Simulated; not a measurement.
**Gd2SO2: O vacancy**

Computed with a plane-wave PAW code (scalar-relativistic, PAW set soft_2): PBE+U (Gd 6 eV), collinear spin, 420 eV cutoff, k-mesh 2×2×2.

The relaxed host crystal (Kohn–Sham gap 2.70 eV):

```
Gd O S
1.0
     3.87846    0.00000    0.00000
    -1.93923    3.35885    0.00000
     0.00000    0.00000    6.70866
Gd O S
2 2 1
Direct
  0.33333 0.66667 0.28120
  0.66667 0.33333 0.71880
  0.33333 0.66667 0.62945
  0.66667 0.33333 0.37055
  0.00000 0.00000 0.00000
```

Supercell of 20 atoms, rows of the matrix [[0,0,-1],[-2,0,0],[2,2,0]] times the cell vectors; O vacancy at (0.333, 0.667, 0.629) in fractions of the cell above. Atoms are relaxed at the host's cell, from a start shaken by 0.05 Å near the defect. The cell loses 1 of its 8 O, so this is a heavily defective crystal.

Distances from the empty O site (Å), by shell of the perfect crystal:

| shell | perfect crystal | relaxed, charge 0 |
| --- | --- | --- |
| 4 Gd | 2.32 (2.32 to 2.34) | 2.38 (2.37 to 2.40) |
| 3 O | 2.83 | 2.79 |

```tsv
charge	moment of the cell (μB)	gap of the cell on the mesh (eV)	carriers
0	56.00	0.48	none in the bands
```

On this mesh the host's own supercell has a gap of 3.12 eV.

At charge 0 the unpaired electrons sit on atoms with moments (μB): 8 Gd of 6.86.

Formation energy of the neutral defect: 6.09 eV, taking atoms from and to the elements' standard states (no corrections for gases), so it belongs to those chemical potentials alone.

Caveats: open f or d shells may hold a state above the lowest; semilocal functionals make gaps too small, which shifts levels too; small supercell, so energies and levels can be off by tenths of an eV; one random start near the defect, so other minima are possible.

Run times: 4 of the runs behind this (inputs of 5 to 20 atoms) needed 4.8 to 38 s of wall time each, on 8 threads of AMD EPYC 7B13 (Zen 3). Of these: PBE+U single point (20 atoms), 8 s; PBE+U cell relaxation (5 atoms), 15 s; PBE+U relaxation (19 atoms), 38 s. Launch command: `dft run input.yaml --threads 8 --pin off --max-ram 14336MiB --backend cpu --events-out ev --progress --plain --runs-dir out`. Each time covers all that its run computed. The machines were shared with other jobs. The program was a development build.
